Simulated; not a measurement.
# CaMn2P2 (P-3m1): equation of state

One table from this session's results is given with a row withheld; the runs are named, their logs left out.

Program: an electronic-structure code. Level of theory: DFT PBE, scalar-relativistic, plane waves, PAW. These are calculated values, not measurements.

Spin polarisation is switched off on purpose; where the compound carries moments, volume, stiffness and gap are then not the real material's.

**The structure to begin with**

It takes space group P-3m1 (No. 164, trigonal). Conventional cell: a = 3.755 Å, b = 3.755 Å, c = 6.709 Å, α = 90.00°, β = 90.00°, γ = 120.00°. Ca (site symmetry -3m) is surrounded by 6 P at 2.92 Å and 6 Mn at 3.35 Å. Around Mn (site symmetry 3m) lie 4 P at 2.20 to 2.25 Å. P (site symmetry 3m) is surrounded by 4 Mn at 2.20 to 2.25 Å and 3 Ca at 2.92 Å.

As a file:

```cif
data_structure
_symmetry_space_group_name_H-M 'P-3m1'
_symmetry_Int_Tables_number 164
_cell_length_a 3.7547
_cell_length_b 3.7547
_cell_length_c 6.7089
_cell_angle_alpha 90.000
_cell_angle_beta 90.000
_cell_angle_gamma 120.000
_cell_volume 81.91
loop_
_atom_site_label
_atom_site_type_symbol
_atom_site_symmetry_multiplicity
_atom_site_Wyckoff_symbol
_atom_site_fract_x
_atom_site_fract_y
_atom_site_fract_z
_atom_site_occupancy
Ca1 Ca 1 a 0.00000 0.00000 0.00000 1
Mn1 Mn 2 d 0.33333 0.66667 0.62012 1
P1 P 2 d 0.66667 0.33333 0.70770 1
```

An earlier run at PBE left this cell at 16.382 Å³/atom and 0.00 GPa (12×12×6 mesh).

Volume factors to run: 0.980, 1.020, 0.960, 1.040.

Set-up of the first run:

File input.yaml:

```yaml
crystal:
  lattice:
    - [3.7294638328, 0.0, 0.0]
    - [-1.8647319164, 3.2298104217, 0.0]
    - [0.0, 0.0, 6.6639030666]
  atoms:
    - { symbol: Ca, position: [0.0, 0.0, 0.0] }
    - { symbol: Mn, position: [0.3333333333, 0.6666666667, 0.620120072] }
    - { symbol: Mn, position: [0.6666666667, 0.3333333333, 0.379879928] }
    - { symbol: P, position: [0.6666666667, 0.3333333333, 0.7077044791] }
    - { symbol: P, position: [0.3333333333, 0.6666666667, 0.2922955209] }
basis:
  ecutwfc: 420
  ecutrho_ratio: 4
kpoints:
  mp_grid: { grid: [12, 12, 6] }
hamiltonian:
  xc: pbe
scf:
  occupations: { method: gaussian, width: 0.05 }
output:
  forces: true
  stress: true
  eigenvalues: true
relax:
  f_tol: 0.01
  max_steps: 40
  cell: { stress_tol: 0.1, fix: [volume] }
```

Launch:

```console
> dft run input.yaml --threads 1 --pin off --max-ram 2560MiB --backend cpu --events-out ev --progress --plain --runs-dir out
```

Steps of the session up to this table: Volume × 0.980; At 1.020 of the relaxed volume; At 0.960 of the relaxed volume; Scaling the volume by 1.040.

One table of the session follows, with a row left open; its other results are not shown here.

It belongs to the step «Energy and pressure against volume». 

```
volume (Å³/atom)  energy (meV/atom)  pressure (GPa)
          15.726               9.30            4.69
          16.054               2.25            2.22
          16.382               0.00            0.00
          16.709                  ?               ?
          17.037               8.06           -3.82
```

**Question.** Estimate the row for volume (Å³/atom) = 16.709.

Worked estimate for «energy (meV/atom)». A straight line through the neighbours (16.382, 0.00) and (17.037, 8.06) gives 0.00 + (8.06 − 0.00) × (16.709 − 16.382) / (17.037 − 16.382) = 4.02; a parabola fitted to 3 rows on both sides gives 1.93.

As computed: energy (meV/atom): 2.08; pressure (GPa): -2.02. In «energy (meV/atom)» the line misses by +1.94 and the parabola by -0.15.

Cost: 5 of the runs behind this (inputs of 5 atoms) took 62 s to 1.9 min of wall time each (median 73 s), on one thread of Arm Neoverse V1. The hosts were shared with other jobs. The program was a development build.
